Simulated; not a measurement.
Method: DFT PBE, scalar-relativistic, plane waves, PAW. All cells share a 420 eV cutoff and Γ-centred k meshes spaced at most about 0.3 Å⁻¹ (about 0.25 or finer for metals, 2π included). No spin polarisation.

Each guess is relaxed in cell and atoms at zero pressure, on a coarse mesh first where it starts far from rest and then on a converged one. The steps can't lower the symmetry of the start, but it can rise. Energies are static (0 K, no zero-point motion).

Two unrelaxed guesses for Mg3ZrN2:

A.

```
Mg Zr N
1.0
     3.80641    0.00000    0.00000
    -1.90320    3.29645    0.00000
     0.00000    0.00000    8.62513
Mg Zr N
3 1 2
Direct
  0.33333 0.66667 0.50000
  0.66667 0.33333 0.50000
  0.00000 0.00000 0.00000
  0.00000 0.00000 0.50000
  0.00000 0.00000 0.78010
  0.00000 0.00000 0.21990
```

B.

```
Mg Zr N
1.0
     5.69797    0.00000    0.00000
    -2.84898    4.93459    0.00000
     0.00000    0.00000    2.98955
Mg Zr N
3 1 2
Direct
  0.00000 0.50000 0.00000
  0.50000 0.50000 0.00000
  0.50000 0.00000 0.00000
  0.00000 0.00000 0.50000
  0.66667 0.33333 0.50000
  0.33333 0.66667 0.50000
```

Question: Where do they end, and which end is lower?

Answer: B ends lower, by 0.69 eV/atom. A: P6/mmm at 18.0 Å³/atom → P6/mmm at 33.2 Å³/atom; B: P6/mmm at 14.0 Å³/atom → P6/mmm at 13.4 Å³/atom. Counting N atoms around Mg and Zr (those within 1.25 times the shortest such distance or 1.15 times the sum of covalent radii, 1.27 where that leaves under three; the shortest distance is added where it exceeds 1.18 times the sum of covalent radii; a slash parts the counts of unlike sites), the end of A has Mg 2/6 from 3.7 Å, Zr 2 and the end of B has Mg 4, Zr 6 from 3.2 Å. End of A. Conventional cell: a = 5.402 Å, c = 7.893 Å. Mg on a site of symmetry -6m2 has 3 Mg at 3.12 Å, 3 Zr at 3.12 Å and 6 N at 3.71 Å; Zr has 2 N at 2.00 Å and 6 Mg at 3.12 Å; N is surrounded by 1 Mg at 1.94 Å, 1 Zr at 2.00 Å and 6 Mg at 3.71 Å; 1 more site not described. End of B. Conventional cell: a = 5.464 Å, c = 3.110 Å. Mg has 4 N at 2.21 Å, 4 Mg at 2.73 Å, 2 Mg at 3.11 Å and 4 Zr at 3.14 Å; Zr has 2 Zr at 3.11 Å, 12 Mg at 3.14 Å and 6 N at 3.15 Å; around N lie 6 Mg at 2.21 Å, 5 N at 3.11–3.15 Å and 3 Zr at 3.15 Å.

Ends held by symmetry can be saddle points. Neither end is the lowest form computed: that has space group P-3m1 (No. 164) and lies 0.68 eV/atom below the better end. Some candidate types were left out of the draw beforehand, so a known form may be missing.
